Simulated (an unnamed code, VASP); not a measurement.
# Si48C47 (V_C): VASP beside the unnamed code

Wanted: the spread between two codes on one cell, functional and k mesh. The cell is taken from a series of runs on this material, whose earlier steps may have relaxed, scaled, displaced or heated it; both programs get it as it stands.

Program: the unnamed code. Level of theory: plane waves, with VASP 6.6.1 beside it; r2SCAN. Results are calculated unless marked as measured.

**1. Starting point**

The cell holds 95 atoms: 48 Si and 47 C. Cell: a = 9.242 Å, b = 12.322 Å, c = 12.322 Å, α = 60.0°, β = 60.0°, γ = 60.0°. It derives from SiC (SiC (F-43m)). Nearest the centre at fractional (0.417, 0.562, 0.562): Si28 at 1.75 Å, Si31 at 1.78 Å, Si43 at 1.79 Å, Si27 at 1.79 Å, C89 at 3.00 Å, C60 at 3.00 Å, C78 at 3.00 Å, C71 at 3.00 Å.

**2. VASP: single point, r2SCAN**

With cell and atoms fixed, the geometry can't cause a difference; cores, projectors, grids and the points listed under the comparison can.

Lines of VASP's logs that name or quote its potential files are left out.

The input, INCAR:

```
SYSTEM = Si48C47
PREC = Accurate
ENCUT = 580
EDIFF = 1E-06
NELM = 120
ISMEAR = -1
SIGMA = 0.01
LREAL = Auto
ALGO = Normal
METAGGA = R2SCAN
LASPH = .TRUE.
NBANDS = 256
LORBIT = 11
LWAVE = .FALSE.
LCHARG = .FALSE.
ISIF = 2
ISYM = 0
GGA_COMPAT = .FALSE.
EFERMI = MIDGAP
LMIXTAU = .TRUE.
KPAR = 4
```

The input, POSCAR:

```
Si48C47
1.0
    0.0000000000      6.5348887282      6.5348887282
    8.7131849710      0.0000000000      8.7131849710
    8.7131849710      8.7131849710      0.0000000000
Si C
48 47
Direct
    0.9997923382      0.9999619490      0.0000422865
    0.9989469777      0.0005022957      0.2498893674
    0.9968261136      0.0016426322      0.5000111811
[... 3 atom lines left out ...]
    0.0022707498      0.2479984499      0.5009086682
[... 1 atom line left out ...]
    0.0048876406      0.5003868273      0.9963157571
    0.9946564821      0.4999493132      0.2538737674
    0.9996446173      0.5001682286      0.5004059879
    0.0041412591      0.5011571850      0.7479626358
[... 2 atom lines left out ...]
    0.9951846230      0.7510767794      0.5002378447
    0.0011159952      0.7495322716      0.7488859370
[... 1 atom line left out ...]
    0.3320985471      0.9991676168      0.2511859100
    0.3334970531      0.9962177466      0.5003868463
[... 1 atom line left out ...]
    0.3339236673      0.2511786716      0.9989836586
[... 1 atom line left out ...]
    0.3330886771      0.2527693500      0.5003023573
    0.3345571660      0.2530060498      0.7482127144
    0.3332188941      0.4997728917      0.0015809126
    0.3322885317      0.5006242590      0.2492530767
    0.3337408343      0.5173720313      0.4924032425
    0.3585476169      0.5041000225      0.7359124285
[... 1 atom line left out ...]
    0.3324921137      0.7512958145      0.2477004651
    0.3202050141      0.7382458113      0.5043111757
    0.3339384555      0.7486609882      0.7497652702
[... 6 atom lines left out ...]
    0.6649797053      0.2522448247      0.5007468802
    0.6688611328      0.2475878515      0.7512235046
[... 1 atom line left out ...]
    0.6655826404      0.5009862615      0.2509689452
    0.6526886931      0.4917870479      0.5188383593
    0.6693032955      0.5001778442      0.7512605164
[... 1 atom line left out ...]
    0.6634672430      0.7482514795      0.2532935641
    0.6637693297      0.7478379851      0.5013488242
[... 8 atom lines left out ...]
    0.0841132947      0.3134895487      0.8120757997
[... 2 atom lines left out ...]
    0.0806701551      0.5644374561      0.5614095819
    0.0938272836      0.5623020956      0.8067941620
[... 1 atom line left out ...]
    0.0813401907      0.8133654169      0.3122461159
    0.0725804398      0.8170801852      0.5628889265
    0.0832543044      0.8116443681      0.8131796563
[... 6 atom lines left out ...]
    0.4153750275      0.3197131699      0.5614810739
    0.4191880225      0.3128057104      0.8118177743
[... 1 atom line left out ...]
    0.4165621618      0.5653330870      0.3059582705
    0.4197078475      0.5627205793      0.8167134677
[... 1 atom line left out ...]
    0.4140776005      0.8120701515      0.3128942760
    0.4142417525      0.8070963292      0.5626096517
[... 6 atom lines left out ...]
    0.7491218002      0.3134856759      0.3128861649
    0.7560496409      0.3057244329      0.5652887948
    0.7507951904      0.3121721426      0.8134961322
[... 1 atom line left out ...]
    0.7419771029      0.5616106269      0.3203102522
    0.7514673166      0.5614594808      0.5646885913
[... 2 atom lines left out ...]
    0.7480392624      0.8121092933      0.3136579132
[... 1 atom line left out ...]
    0.7496871702      0.8126055537      0.8128708465
```

The input, KPOINTS:

```
Points of the shifted mesh
8
Reciprocal
 0.2500000000  0.2500000000  0.2500000000 1
 0.2500000000  0.2500000000  0.7500000000 1
 0.2500000000  0.7500000000  0.2500000000 1
 0.2500000000  0.7500000000  0.7500000000 1
 0.7500000000  0.2500000000  0.2500000000 1
 0.7500000000  0.2500000000  0.7500000000 1
 0.7500000000  0.7500000000  0.2500000000 1
 0.7500000000  0.7500000000  0.7500000000 1
```

PAW data sets: Si and C (PBE family, release 64).

Command:

```
$ mpirun -np 8 vasp_std
```

Numbers of over 12 decimals in the logs are rounded to 6 here.

What it wrote:

```text
[banner, memory and clock lines left out]
running    8 mpi-ranks, on    1 nodes
[...]
|                                                                             |
|           W    W    AA    RRRRR   N    N  II  N    N   GGGG   !!!           |
|           W    W   A  A   R    R  NN   N  II  NN   N  G    G  !!!           |
|           W    W  A    A  R    R  N N  N  II  N N  N  G       !!!           |
|           W WW W  AAAAAA  RRRRR   N  N N  II  N  N N  G  GGG   !            |
|           WW  WW  A    A  R   R   N   NN  II  N   NN  G    G                |
|           W    W  A    A  R    R  N    N  II  N    N   GGGG   !!!           |
|                                                                             |
|     For optimal performance we recommend to set                             |
|       NCORE = 2 up to number-of-cores-per-socket                            |
|     NCORE specifies how many cores store one orbital (NPAR=cpu/NCORE).      |
|     This setting can greatly improve the performance of VASP for DFT.       |
[...]
|               ----> ADVICE to this user running VASP <----                  |
|                                                                             |
|     You enforced a specific xc type in the INCAR file but a different       |
|     [... a line on the potential file left out ...]
|     I HOPE YOU KNOW WHAT YOU ARE DOING!                                     |
|                                                                             |

 LDA part: xc-table for (None), standard interpolation
 POSCAR, INCAR and KPOINTS ok, starting setup
[...]
entering main loop
       N       E                     dE             d eps       ncg     rms          rms(c)
DAV:   1     0.106917142414E+04    0.10692E+04   -0.19099E+05  4096   0.151E+03
DAV:   2    -0.907934570643E+03   -0.19771E+04   -0.18643E+04  5016   0.255E+02
DAV:   3    -0.105125703284E+04   -0.14332E+03   -0.14168E+03  4976   0.638E+01
DAV:   4    -0.105455090570E+04   -0.32939E+01   -0.32780E+01  4960   0.105E+01
[...]
DAV:  20    -0.912489481612E+03   -0.34195E-04   -0.12798E-05  4624   0.941E-03    0.110E-02
DAV:  21    -0.912489492683E+03   -0.11071E-04   -0.32131E-06  3360   0.501E-03    0.546E-03
DAV:  22    -0.912489492591E+03    0.92201E-07   -0.92143E-07  2416   0.200E-03
   1 F= -.91248949E+03 E0= -.91248949E+03  d E =-.100360E-13
```

Parts of OUTCAR (step 2):

```text
  FREE ENERGIE OF THE ION-ELECTRON SYSTEM (eV)
  ---------------------------------------------------
  free  energy   TOTEN  =      -912.4894925909 eV

  energy  without entropy=     -912.4894925909  energy(sigma->0) =     -912.48949259
```

The run ends at a pressure of -0.95 GPa, with forces up to 1.9 eV/Å.

**3. The unnamed code: single point, r2SCAN**

The unnamed code runs on its PAW soft_1 files.

The same cell, functional, mesh and smearing now go to the unnamed code.

The input, input.yaml:

```yaml
crystal:
  checkpoint: "../qm2_M2.relax.run"
  host: checkpoint
basis:
  ecutwfc: 500
  xc_grid: 2
hamiltonian:
  xc: r2scan
  pseudopotentials: { kind: paw, paw: { folder: soft_1 } }
kpoints:
  mp_grid: { grid: [2, 2, 2], shift: [0.5, 0.5, 0.5] }
scf:
  occupations: { method: fermi_dirac, width: 0.01 }
  max_iter: 100
output:
  forces: true
  eigenvalues: true
  charged_corrections: { defect_position: [0.416667, 0.5625, 0.5625] }
checkpoint:
  read: "../qm2_M2.relax.run"
  write: "../qm2_M2.point_neutral.run"
  compress: false
  write_wavefunctions: false
  write_every: 100000
```

Command:

```
$ dft run input.yaml --threads 4 --pin off --max-ram 15073MiB --backend cpu --events-out ev --progress --plain --runs-dir out
```

What it wrote:

```text
Warning: checkpoint.read: spin treatment differs: saved collinear, current unpolarized; the saved charge density seeds this run and the saved magnetisation is not carried: this deck is unpolarised; the saved density holds an absolute magnetisation of 2.2e0 μB; saved orbitals and DFT+U occupations are not carried; the saved kinetic-energy density and PAW projector densities are carried summed over spin
checkpoint.read: the saved state was converged at a total charge of -2 e, and this run's is 0 e: a saved density that it takes is scaled to its electron count
crystal.checkpoint: the structure is that of <dir>, a `relax` run, at its step 9: its result, under r2scan at a charge of -2 e; 95 atoms read, 0 with a starting moment; this deck's charge is 0 e; crystal.structure_sha256 for this input is
Engine: dft, aarch64-unknown-linux-gnu
Pseudopotentials: kind: paw
Pseudopotential: Si, paw, valence charge 4, recommended cutoff 500 eV (meta_gga), soft_1/Si.paw
Pseudopotential: C, paw, valence charge 4, recommended cutoff 500 eV (meta_gga), soft_1/C.paw
Functional definition: r2SCAN
  parameter k0 = 0.174
  parameter k1 = 0.065
  parameter a1 = 4.9479
  exchange = r2scan_x(k0 = k0, k1 = k1, a1 = a1)
  correlation = r2scan_c
Crystal: 95 atoms, lattice volume = 992.252 Å³
Basis set: ecut = 500 eV, 25191 PW (Γ), exchange–correlation on 144×180×180 points (8 copies of the dense FFT grid, shifted against one another)
Bands: 285, of which v1, the nominal top of the filled ones, is band 190 counted from 1 (189 counted from 0)
Symmetry: 1 space group operations
Space group: P1 (ITA 1), of the structure as read, at distance tolerance 1.0e-4 Å
k-points: 4 of 8 (time reversal used)
Non-local potential: Si, projectors of the file, l = 0: 2, l = 1: 2, l = 2: 1
Non-local potential: C, projectors of the file, l = 0: 2, l = 1: 2, l = 2: 1
PAW form: soft (Blöchl's): semilocal exchange-correlation on the pseudo side does not see the compensation charge
PAW frozen core: Si, regenerated for the run's functional (the file was generated under x = pbe(κ = 0.804, μ = 0.219515), c = pbe(β = 0.066725))
PAW frozen core: C, regenerated for the run's functional (the file was generated under x = pbe(κ = 0.804, μ = 0.219515), c = pbe(β = 0.066725))
PAW one-centre angular grid: Si, 302 points (default); XC on 160 Gauss nodes
PAW one-centre angular grid: C, 302 points (default); XC on 219 of its mesh's 2255 points in the sphere
Initial density: read from a saved state, or passed on in memory by an earlier SCF of this step, an earlier step, the calling program or the single point that the run made first
Initial wavefunctions: pseudopotential atomic-orbital guess
Functional: x = r2scan, c = r2scan; τ floored in thin density (d = 2e-4 eV/Å³)
iter 1 solved again at ethr=4.10e-4 eV; its pass at ethr=3.10e-3 eV (dr2=1.56e0 eV) is discarded
SCF iter   1: F=—  HF=-42527.231901 eV  |F-HF|=—  |Δ(HF+E_count)|=         —  Δρ=6.11e-3  dr2=1.56e0  dr2_τ=5.75e-3  ethr=4.10e-4  ⟨swp⟩=6.0  Hψ=7401  notcnv=0
preconditioner: auto → Resta (q_TF=auto, 2.325 Å⁻¹)  ε∞=4.3  [insulator: Δε(μ)=0.481 eV  Ē_g=12.659 eV  σ=0.010 eV  W_gap=1.00  n_scr=206 (ndim 8)  ℏωp=23.0 eV  f_vac=0.000  D(μ)=0.00/eV (n_scr^D=0)  ε∞_Penn≈4.3]
SCF iter   2: F=—  HF=-42526.908392 eV  |F-HF|=—  |Δ(HF+E_count)|=   3.24e-1  Δρ=2.81e-3  dr2=2.05e-1  dr2_τ=4.28e-3  ethr=4.10e-4  ⟨swp⟩=6.2  Hψ=2038  notcnv=0  defer=1
SCF iter   3: F=—  HF=-42526.877454 eV  |F-HF|=—  |Δ(HF+E_count)|=   3.09e-2  Δρ=1.12e-3  dr2=1.50e-2  dr2_τ=5.02e-4  ethr=5.41e-5  ⟨swp⟩=3.0  Hψ=1938  notcnv=0  defer=353
SCF iter   4: F=—  HF=-42526.878933 eV  |F-HF|=—  |Δ(HF+E_count)|=   1.48e-3  Δρ=3.27e-4  dr2=1.08e-3  dr2_τ=1.65e-4  ethr=3.95e-6  ⟨swp⟩=3.0  Hψ=1512  notcnv=0  defer=93
automatic band count: iteration 4 solves 220 bands in place of 285: the levels show a gap, and the empty bands left out lie too high to hold charge; the band table lists the bands solved (type scf.n_extra_bands for more)
SCF iter   5: F=—  HF=-42526.879065 eV  |F-HF|=—  |Δ(HF+E_count)|=   1.33e-4  Δρ=8.05e-5  dr2=5.38e-5  dr2_τ=1.26e-6  ethr=2.85e-7  ⟨swp⟩=2.0  Hψ=1551  notcnv=0  defer=93
SCF iter   6: F=—  HF=-42526.878339 eV  |F-HF|=—  |Δ(HF+E_count)|=   7.26e-4  Δρ=1.55e-5  dr2=2.47e-6  dr2_τ=1.91e-7  ethr=1.41e-8  ⟨swp⟩=2.0  Hψ=1534  notcnv=0  defer=93
SCF iter   7: F=—  HF=-42526.878340 eV  |F-HF|=—  |Δ(HF+E_count)|=   6.07e-7  Δρ=5.23e-6  dr2=3.24e-7  dr2_τ=3.57e-8  ethr=6.50e-10  ⟨swp⟩=2.0  Hψ=1545  notcnv=0  defer=93
SCF iter   8: F=-42526.878340 eV  HF=-42526.878340 eV  |F-HF|=6.88e-9  |Δ(HF+E_count)|=   5.83e-9  Δρ=1.33e-6  dr2=2.00e-8  dr2_τ=1.95e-9  ethr=2.63e-11  ⟨swp⟩=11.5  Hψ=4417  notcnv=0
SCF 1 converged in 8 iterations: F = -42526.878340 eV  dr2 = 2.00e-8
[...]
atom  84  Si     0.25279049     1.22620508     1.01831381
  atom  85  C     -0.03955557    -0.19605451    -0.20424882
  atom  86  Si     0.01058042     0.28333674     0.01555743
  atom  87  C     -0.07549130    -0.00190348     0.06585779
  atom  88  Si     0.11314751    -0.05112833     0.00753769
  atom  89  C     -0.10178057     0.06722248    -0.06640484
  atom  90  Si     0.21131073    -0.16628513     0.20416953
  atom  91  C     -0.05475038     0.04537722    -0.11268867
  atom  92  Si    -0.10115513     0.04566983     0.25155181
  atom  93  C     -0.06061814     0.00941123    -0.05577815
  atom  94  Si     0.12885771    -0.00559676    -0.01649831
  atom  95  C     -0.13774434     0.03989729     0.02545969
  max |Σ_I F_I| component: 1.05e-2 eV/Å
--- Band table (eV) ---
  k-point 0: bands = [... 186 lower, 8.9222, 9.1083, 9.1985, 10.4325, 11.0659, 11.4585, 11.8661, 12.3033, ... 26 higher]
  k-point 1: bands = [... 186 lower, 8.8236, 8.9675, 9.1295, 10.3256, 11.0994, 11.6414, 11.8053, 12.3232, ... 26 higher]
  k-point 2: bands = [... 186 lower, 8.8020, 8.9704, 9.1184, 10.2654, 11.0898, 11.6299, 11.8762, 12.2407, ... 26 higher]
  k-point 3: bands = [... 186 lower, 8.7728, 8.9517, 8.9843, 10.4268, 11.0734, 11.2959, 11.4853, 11.8753, ... 26 higher]
```

Wall time 93 s (4 threads of Arm Neoverse V2, shared host); peak memory 6.3 GiB.

**4. Comparison**

Known differences besides the potentials themselves: VASP keeps PBE cores, the unnamed code makes them for the functional; the cutoff is 500 eV in the unnamed code and 580 eV in VASP (PREC = Accurate, projectors in real space). Total energies have different zeros and are not compared.

Both answers:

```csv
quantity,unnamed code,VASP,difference
gap on the k mesh (eV),0.633,0.632,+0.002
```

Forces on 7 of the 95 atoms, those with the largest forces and the largest differences (eV/Å; atoms numbered as in POSCAR):

```csv
atom,"unnamed code x, y, z","VASP x, y, z"
Si27,"0.300, -1.292, -1.005","0.294, -1.303, -1.009"
Si28,"-0.399, 1.358, -1.202","-0.391, 1.369, -1.202"
Si31,"-0.434, -1.420, 1.114","-0.427, -1.434, 1.115"
Si43,"0.253, 1.226, 1.018","0.246, 1.236, 1.021"
C60,"-0.345, -0.296, 0.628","-0.341, -0.305, 0.624"
C71,"0.313, 0.187, 0.635","0.312, 0.198, 0.632"
C78,"-0.355, 0.291, -0.636","-0.352, 0.300, -0.633"
```

The forces differ by 3.1 meV/Å r.m.s., which is 1.2 % of the r.m.s. force of 0.267 eV/Å (both taken over all components). A gap on the mesh is an upper bound, since the band edges may lie between its points.

**5. Results**

```json
{
  "r.m.s. force difference (single point, r2SCAN)": "1.2 % of the r.m.s. force"
}
```

The r.m.s. force difference is 1.2 % of the r.m.s. force (single point, r2SCAN), within the 3 % picked in this series as the mark of a large difference. How closely two codes agree says nothing of how well the functional describes the real material.

[Lines on the potential files, build, host, timing and source positions are cut from VASP's logs without a mark.]

[Logs are printed without paths, hosts, clocks, repeated set-up lines and the standing remarks that a program may print on its own settings, such as how far it seeks lower states.]

[Hosts, paths, dates, database ids (printed as entryN), source tags and the programs' standing remarks are cut or masked in the printed files.]

[VASP runs that did not converge can be left out without a line of their own.]
